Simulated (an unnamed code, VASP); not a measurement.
# One calculation of SnGe, two programs

```
CELL_PARAMETERS angstrom
0.00000 2.84188 2.84188
2.84188 0.00000 2.84188
2.84188 2.84188 0.00000
ATOMIC_POSITIONS crystal
Sn 0.50000 0.50000 0.50000
Ge 0.00000 0.00000 0.00000
```

Change from the starting cell: volume scaled by 0.94.

Alike in both runs: task single point; functional PBE; k mesh 8 × 8 × 8; occupations fermi-dirac, width 0.05 eV; no spin polarisation.

|  | VASP | unnamed code |
| --- | --- | --- |
| version | VASP 6.6.1 | unnamed code |
| potentials or method | VASP PAW PBE potentials, release 64 (Sn_d, Ge_d) | unnamed-code PAW |
| plane-wave cutoff (eV) | 520 | 420 |
| valence electrons in the cell | 28 | 28 |

The unnamed code gave:

* gap on the k mesh at the Fermi level (eV): none
* pressure (GPa): 4.1

Q: What did VASP give for the same quantities?

A: gap on the k mesh at the Fermi level (eV): none; pressure (GPa): 4.0.

A gap of «none» marks a metal or a gap that the smearing closes. The functional is the same, so the differences come from potentials, cutoffs and numerics.

Run times:

- unnamed code: 1 s of wall time on 1 thread of an Intel Xeon at 2.3 GHz, started by `dft run input.yaml --threads 1 --pin off --max-ram 3584MiB --backend cpu --events-out ev --progress --plain --runs-dir out`.

Each run was timed once on a shared host, so it is rough. A time includes anything else that the run computed. The unnamed code was a development build. These times show the scale of the cost.
